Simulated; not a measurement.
Two free-standing sheets computed with a PAW code: PtS₂ (1T monolayer, relaxed with r2SCAN, a = 3.538 Å); ZrS₂ (1T monolayer, relaxed with r2SCAN, a = 3.693 Å). These are one-electron levels of isolated sheets against the vacuum level; interface dipoles and quasiparticle corrections are left out. Computed values alone, no measurements; non-magnetic cells, some hypothetical.

| level | PtS₂ valence top (eV) | PtS₂ conduction bottom (eV) | ZrS₂ valence top (eV) | ZrS₂ conduction bottom (eV) |
| --- | --- | --- | --- | --- |
| PBE | -6.36 | -4.53 | -6.49 | -5.23 |
| r2SCAN | -6.66 | -4.61 | -6.82 | -5.23 |
| HSE06 | -7.05 | -4.38 | -7.13 | -5.06 |
| HSE06+SOC | -7.01 | -4.34 | -7.08 | -5.06 |
| PBE0 | -7.41 | -4.07 | -7.48 | -4.72 |

Question: Work out the band offsets of the pair with HSE06+SOC.

Answer: Valence offset: -7.01 − (-7.08) = 0.07 eV, with PtS₂ on top. Conduction offset: |-4.34 − (-5.06)| = 0.72 eV, with ZrS₂ lower.

Question: Which type of alignment is that, and where do carriers collect?

Answer: Type II: holes collect in PtS₂ and electrons in ZrS₂, across an interlayer gap of -5.06 − (-7.01) = 1.95 eV. One offset is under 0.1 eV, so the type isn't safe. All levels in the table give this type.

Question: What is the lattice mismatch?

Answer: (3.693 − 3.538)/3.538 = +4.4 %, so a stack forms a moiré pattern or strains both layers.

Question: Do the edges of ZrS₂ straddle the water redox levels at pH 0, −4.44 and −5.67 eV?

Answer: The conduction bottom, -5.06 eV, lies 0.62 eV below H⁺/H₂, and the valence top, -7.08 eV, 1.41 eV below O₂/H₂O: no.

Only the levels marked +SOC include spin-orbit coupling.

Where an edge lies off the special points, it is a point of the mesh or the k point where a search put PBE's edge or least direct gap, reused for the other functionals, whose own edges may lie a little apart; PBE's own value is read along its path and can be a few hundredths of an eV high.

The meshes of the hybrids are coarse, so their gaps aren't converged to the digits shown.

For some runs the program warns that the potential is rough where the density is thin, which bears on empty states near the vacuum.

Timing: 9 of the runs behind this (inputs of 3 atoms) needed 4.4 to 34 s of wall time each (median 8.4 s), on 2 threads of AMD EPYC 7R13 (Zen 3), where recorded, plus one NVIDIA H100 GPU for 5 of the runs. Of these: PBE band structure (2 runs), 4.4 to 4.8 s each on 2 threads; PBE relaxation, 6.7 s on one NVIDIA H100 GPU, with 2 threads; r2SCAN relaxation, 8 s on one NVIDIA H100 GPU, with 2 threads; r2SCAN single point (2 runs), 8.4 to 9.5 s each on 2 threads; PBE0 single point, 25 s on one NVIDIA H100 GPU, with 2 threads; HSE06 single point, 27 s on one NVIDIA H100 GPU, with 2 threads. This isn't a like-for-like benchmark. Some hosts were shared, and the program was a development build.
